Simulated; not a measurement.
Input

```yaml
crystal:
  lattice:
    - [0.0, 2.678679059, 2.678679059]
    - [2.678679059, 0.0, 2.678679059]
    - [2.678679059, 2.678679059, 0.0]
  atoms:
    - { symbol: Ir, position: [0.125, 0.125, 0.125] }
    - { symbol: Ir, position: [0.875, 0.875, 0.875] }
hamiltonian:
  xc: pbesol
  pseudopotentials:
    kind: paw
    paw:
      Ir: "pseudopotentials/Ir.paw"
basis:
  ecutwfc: 420
  fft_grid_basis: typed
kpoints:
  mp_grid: { grid: [11, 11, 11], shift: [0, 0, 0] }
magnetization:
  spin_polarized: false
scf:
  occupations: { method: fermi_dirac, width: 0.1 }
  lower_state_search: "off"
output:
  stress: true
```

and its output:

```
Warning: the record states the generating functional pbe (its physics header spells it `PBE`), which answers neither for hamiltonian.xc's functional nor for the pbesol family's — results may be inconsistent (PPs are generated against a specific XC)
Engine: dft, aarch64-unknown-linux-gnu
Pseudopotentials: kind: paw
Pseudopotential: Ir, paw, valence charge 17, recommended cutoff 420 eV (normal) 
Functional definition: PBEsol
  exchange = pbesol_x
  correlation = pbesol_c
Crystal: 2 atoms, lattice volume = 38.441 Å³
Basis set: ecut = 420 eV, 749 PW (Γ)
Bands: 21, of which v1, the nominal top of the filled ones, is band 17 counted from 1 (16 counted from 0)
Symmetry: 48 space group operations
Space group: Fd-3m (ITA 227), of the structure as read, at distance tolerance 3.4e-5 Å
k-points: 56 of 1331
Non-local potential: Ir, projectors of the file, l = 0: 3, l = 1: 2, l = 2: 2, l = 3: 1
PAW form: soft (Blöchl's): semilocal exchange-correlation on the pseudo side does not see the compensation charge
PAW frozen core: Ir, regenerated for the run's functional, and the local potential with it (the file was generated under x = pbe(κ = 0.804, μ = 0.2195149727645171), c = pbe(β = 0.06672455060314922))
PAW one-centre angular grid: Ir, 590 points (default); XC on 64 Gauss nodes
Initial density: superposition of atomic densities (neutral atoms: chi_scale 0, normalization atom), corrected by the library's trained network
Initial wavefunctions: pseudopotential atomic-orbital guess
Functional: x = pbesol(κ = 0.804, μ = 0.12345679012345678), c = pbesol(β = 0.046)
SCF iter   1: F=—  HF=-23595.487726 eV  |F-HF|=—  |Δ(HF+E_count)|=         —  Δρ=9.46e-3  dr2=1.23e-2  ethr=1.77e-3  ⟨swp⟩=5.2  Hψ=4923  notcnv=0
SCF iter   2: F=—  HF=-23595.487982 eV  |F-HF|=—  |Δ(HF+E_count)|=   2.56e-4  Δρ=4.90e-3  dr2=3.18e-3  ethr=3.62e-5  ⟨swp⟩=2.0  Hψ=1843  notcnv=0
SCF iter   3: F=—  HF=-23595.488215 eV  |F-HF|=—  |Δ(HF+E_count)|=   2.33e-4  Δρ=5.23e-4  dr2=4.77e-5  ethr=9.36e-6  ⟨swp⟩=2.1  Hψ=1659  notcnv=0
SCF iter   4: F=—  HF=-23595.488256 eV  |F-HF|=—  |Δ(HF+E_count)|=   4.10e-5  Δρ=1.03e-4  dr2=2.21e-6  ethr=1.40e-7  ⟨swp⟩=2.0  Hψ=1632  notcnv=0
SCF iter   5: F=—  HF=-23595.488257 eV  |F-HF|=—  |Δ(HF+E_count)|=   1.76e-6  Δρ=1.99e-5  dr2=1.35e-7  ethr=6.49e-9  ⟨swp⟩=2.1  Hψ=1619  notcnv=0
SCF iter   6: F=-23595.488257 eV  HF=-23595.488257 eV  |F-HF|=1.68e-9  |Δ(HF+E_count)|=   4.39e-8  Δρ=3.99e-6  dr2=4.86e-9  ethr=2.94e-10  ⟨swp⟩=4.0  Hψ=3839  notcnv=0
SCF 1 converged in 6 iterations: F = -23595.488257 eV  dr2 = 4.86e-9
SCF converged after 6 iterations
Free energy (F): -23595.488257 eV
Harris-Foulkes:  -23595.488257 eV  (|F-HF|=1.68e-9)
Internal energy: -23595.433285 eV  (E = F + TS)
E sigma→0 (E₀):  -23595.460771 eV
Entropy (-TS):   -0.054972 eV (-27.486 meV/atom)
Fermi energy:    17.782613 eV
--- Per-component energies (eV) ---
  E_band       = -447.238472
  E_kinetic    = 1245.851919
  E_local      = -3426.023241  (includes V_loc(G=0)·N_el)
  E_nonlocal   = 156.267962
  E_hartree    = 1322.459863
  E_xc         = -530.973709
  E_vxc        = -596.708659  (∫ρ·V_xc dr)
  E_paw        = -18179.180844  (= ΣΔE_a)
  E_vpaw       = -471.545040  (= ΣTr[D̂ρ^β])
  E_aug_tail   = 0.000133  (compensation charges beyond the density's cutoff)
  E_ewald      = -4184.365938
  E_core_change = 0.530570  (= ΣΔE_core)
  E_smearing   = -0.054972  (= −TS)
  E_closure    = 0.000000  (closes the sum)
  Σ components = -23595.488257   (vs F -23595.488257, Δ=0.00e0)
--- Stress (GPa, compression-positive) ---
       20.848359       0.000000      -0.000000
       -0.000000      20.848359       0.000000
       -0.000000      -0.000000      20.848359
  P = ⅓ Tr σ = 20.8484 GPa (208.484 kbar)
```

The PBEsol equation of state behind this (2 atoms in its input) took 0.92 s (wall time) on 2 threads (processor not recorded). The program was a development build.
